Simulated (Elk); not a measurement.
**Ti (bcc type) with the speed of light scaled**

```
Ti
1.0
    -1.63241    1.63241    1.63241
     1.63241   -1.63241    1.63241
     1.63241    1.63241   -1.63241
Ti
1
Direct
  0.00000 0.00000 0.00000
```

The cell is a prototype at a set volume, not relaxed; it needn't be the stable phase.

Computed with Elk 11.2.3 (with local patches); functional PBE, scalar-relativistic. Settings: a Γ-centred 17×17×17 k mesh, Fermi–Dirac smearing of 0.082 eV, R·Kmax = 7.5, lmax = 8, sphere radii Ti 2.54 bohr, no spin polarisation. Methods: all-electron APW+lo with Dirac cores.

Elk's basis wasn't converged run by run.

The speed of light is multiplied by the factor in the first column at a fixed cell: 100 is the non-relativistic limit, and factors under 1 make relativity stronger than in nature. Core levels are depths below the Fermi level (valence top where gapped); d and s states are counted within 12 eV under the Fermi level.

```tsv
c/c0	N(EF), interpolated DOS (states/eV/atom)	Ti 2s (eV)	Ti 2p splitting (eV)	centre of filled d (eV)	filled s in the sphere (e)	sphere electrons − Z, Ti
0.75	2.33	535.6	10.38	-0.91	0.35	-1.335
0.85	2.33	533.1	8.03	-0.91	0.35	-1.330
1	?	530.7	5.77	-0.91	0.35	-1.326
1.3	2.31	528.2	3.40	-0.90	0.34	-1.321
100	2.30	524.6	0.00	-0.90	0.34	-1.315
```

(1) What belongs in the row "1", column "N(EF), interpolated DOS (states/eV/atom)"?

## Answers

(1) 2.32.

Timing: 5 timed runs behind this needed 15 s of wall time each, on one thread of Arm Neoverse V1. Launch command: `OMP_NUM_THREADS=1 elk`. The hosts were shared with other jobs, which can slow a run.
